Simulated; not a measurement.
**Pressure against volume in Be3CdTe4**

It was reached by relaxing an invented guess, and it needn't be the stable form of this composition.

Method: DFT PBE, scalar-relativistic, plane waves, PAW. Plane waves to 420 eV, a 4×4×4 mesh through Γ for the 16-atom cell and 0.02 eV Gaussian smearing; no spin polarisation.

Space group Pmn2_1 (No. 31). a = 8.322 Å, b = 7.179 Å, c = 6.846 Å, α = 90.00°, β = 90.00°, γ = 90.00°
```json
{"atom": "Be", "site": "4b", "symmetry": "1", "x": "0.7511", "y": "0.6626", "z": "0.4993"}
{"atom": "Be", "site": "2a", "symmetry": "m..", "x": "0.5000", "y": "0.8203", "z": "0.9996"}
{"atom": "Cd", "site": "2a", "symmetry": "m..", "x": "0.0000", "y": "0.8372", "z": "0.0052"}
{"atom": "Te", "site": "2a", "symmetry": "m..", "x": "0.0000", "y": "0.8434", "z": "0.4159"}
{"atom": "Te", "site": "2a", "symmetry": "m..", "x": "0.5000", "y": "0.7944", "z": "0.3605"}
{"atom": "Te", "site": "4b", "symmetry": "1", "x": "0.7272", "y": "0.6515", "z": "0.8601"}
```

The cell was set to several volumes, with shape and atoms relaxed at each where symmetry leaves them free. Pressure is positive in compression, and energies count from the lowest row.

```
row  V (Å³/atom)  P (GPa)  ΔE (meV/atom)  gap on mesh (eV)
  1       22.495     8.28           71.1              1.68
  2       23.262        ?              ?                 ?
  3       24.029     3.50           15.9              1.75
  4       24.796     1.62            3.8              1.78
  5       25.563     0.00            0.0              1.80
  6       26.329    -1.38            3.4              1.82
  7       27.096    -2.56           12.9              1.84
  8       28.119    -3.88           33.6              1.85
```

**Question.** Find B = −V·ΔP/ΔV from rows 4 and 6 and from rows 1 and 3, and from the two its slope B′ and its value B0 at zero pressure.

**Answer.** Rows 4 and 6 give −(24.796 + 26.329)/2 × (-1.38 − (1.62))/(26.329 − 24.796) = 50.0 GPa at a mean pressure of 0.12 GPa. Rows 1 and 3 give −(22.495 + 24.029)/2 × (3.50 − (8.28))/(24.029 − 22.495) = 72.5 GPa at a mean pressure of 5.89 GPa. So B′ = (72.5 − 50.0)/(5.89 − (0.12)) = 3.90 and B0 = 50.0 − 3.90 × (0.12) = 49.5 GPa. A third-order Birch–Murnaghan fit to all the energies gives B0 = 49.7 GPa and B′ = 4.1.

**Question.** Estimate the pressure and energy of row 2.

**Answer.** From row 5, V0 = 25.563 × (1 + (0.00)/49.5) = 25.563 Å³/atom. Murnaghan's form P = (B0/B′)·[(V0/V)^B′ − 1] gives (49.5/3.90) × [(25.563/23.262)^3.90 − 1] = 5.64 GPa; the computed pressure is 5.70 GPa, so the estimate is off by -0.06 GPa. The work of compression from row 3, with the mean of the two pressures, gives ΔE = 15.9 + (5.64 + 3.50)/2 × (24.029 − 23.262)/160.2 × 1000 = 37.8 meV/atom (1 eV/Å³ = 160.2 GPa); the computed value is 37.8 meV/atom.

**Question.** Fit the gap against pressure through the other rows and estimate it at the computed pressure of row 2.

**Answer.** Over the 7 rows the mean pressure is 0.7971 GPa and the mean gap is 1.789 eV. The sums of products of deviations are S_xx = 102.5 and S_xy = -1.461, so the slope is -1.461/102.5 = -0.01425 (r = -1.00, rms misfit 0.00 eV). At 5.70 GPa the line gives 1.789 + (-0.01425) × (5.70 − 0.7971) = 1.72 eV. The computed value is 1.72 eV, so the line is off by 0.00 eV, no more than the largest miss among the fitted rows (0.01 eV).

These runs have no spin–orbit coupling, which can matter for Te. Kohn–Sham gaps at this level usually fall short of measured ones. The missing spin–orbit coupling can work the other way here. All volumes keep the k mesh of the relaxed cell. A later test with randomly moved atoms came back to the same energy, though modes that don't fit the test's cell weren't probed.

Wall times with 16 atoms in the input, where recorded: PBE cell relaxation (2 runs), 3.5 to 10 min each; PBE fixed-volume relaxation (7 runs), 6.6 to 8.5 min each. They ran on one thread of Intel Xeon at 2.7 GHz. Launch command: `dft run input.yaml --threads 1 --pin off --max-ram 2560MiB --backend cpu --events-out ev --progress --plain --runs-dir out`. Each time covers all that its run computed. The hosts were shared, so the times are rough. The program was a development build.
